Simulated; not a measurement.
Method: DFT PBE, scalar-relativistic, plane waves, PAW. All cells share a 420 eV cutoff and Γ-centred k meshes spaced about 0.3 Å⁻¹ or finer (0.25 for metals, 2π included). Collinear spin where magnetic atoms keep a moment.

These are static total energies at zero pressure.

Two relaxed structures of YbAg₂F₂:

1. (ferromagnetic moments up to 0.2 μB)

```
Yb Ag F
1.0
     3.98245    0.00000    0.00000
     0.00000    3.98245    0.00000
     0.00000    0.00000    7.23640
Yb Ag F
1 2 2
Direct
  0.00000 0.00000 0.50000
  0.00000 0.50000 0.99647
  0.50000 0.00000 0.00353
  0.00000 0.50000 0.38654
  0.50000 0.00000 0.61347
```

2. (ferromagnetic moments up to 0.2 μB)

```
Yb Ag F
1.0
     3.58280    0.00000    0.00000
    -1.79140    3.10280    0.00000
     0.00000    0.00000    9.83675
Yb Ag F
1 2 2
Cartesian
  0.0000 0.0000 0.0000
  0.0000 2.0685 3.9894
  1.7914 1.0343 5.8473
  0.0000 2.0685 8.8661
  1.7914 1.0343 0.9707
```

Question: Which form is favoured at zero pressure, and by what margin per atom?

Answer: They are level within the accuracy (1 meV/atom apart, with cell 1 the lower in these runs). Cell 1 has space group P-4m2 (No. 115), 23.0 Å³/atom and no gap on its mesh; cell 2 has space group P-3m1 (No. 164), 21.9 Å³/atom and no gap. Counting F atoms around Ag and Yb (those within 1.25 times the shortest such distance or 1.15 times the sum of covalent radii, 1.27 where that leaves under three; the shortest distance is added where it exceeds 1.18 times the sum of covalent radii), cell 1 has Yb 4, Ag 1 from 2.8 Å and cell 2 has Yb 6, Ag 3 from 3.7 Å. Both come from trial cells of a structure search, whose lowest cell (P4mm, 20.1 Å³/atom) lies 40 meV/atom below the lower of the two.

For metals, differences of a few meV/atom aren't resolved. No dispersion correction is applied, so the spacing and binding between layers, chains or molecules are poorly described (P-3m1), and this can change margins and order among such cells. The 4f shell of Yb is treated without a Hubbard U. The magnetic state reached may not be the lowest. Cells relaxed within their symmetry can be saddle points. Some structure types and database cells were kept out of the candidates from the start, so a known form may be missing.

Cost: 3 of the runs behind this (PBE cell relaxation; inputs of 5 atoms) needed 4.3 to 10 min of wall time each, on one thread of Intel Xeon 6975P-C (Granite Rapids). Launch command: `dft run input.yaml --threads 1 --pin off --max-ram 2560MiB --backend cpu --events-out ev --progress --plain --runs-dir out`. The hosts were shared, and the program was a development build.
